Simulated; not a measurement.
# Sb, diamond: geometry optimisation

Method: DFT, LDA (PW92), plane waves (420 eV) with PAW, scalar-relativistic. The PAW files were generated under PBE, with cores re-solved for the functional.

k-point mesh 8×8×8, Fermi-Dirac smearing 0.1 eV, no spin polarisation. Cell and atoms relax.

Starting structure:

```yaml
crystal:
  lattice:
    - [0.00000, 3.32309, 3.32309]
    - [3.32309, 0.00000, 3.32309]
    - [3.32309, 3.32309, 0.00000]
  atoms:
    - { symbol: Sb, position: [0.12500, 0.12500, 0.12500] }
    - { symbol: Sb, position: [0.87500, 0.87500, 0.87500] }
```

**Question.** The pressure at the start is 3.4 GPa. By how much does the volume change?

**Answer.** From 36.70 to 39.70 Å³ per atom, 8.2 %. The final cell has a = 6.823 Å.

**Question.** How much energy does the relaxation gain?

**Answer.** 29.6 meV per atom.

Run time: the run behind this (2 atoms in its input) took 4.5 s on 2 threads of Arm Neoverse V2. The host was shared, so the time is rough. The program was a development build.
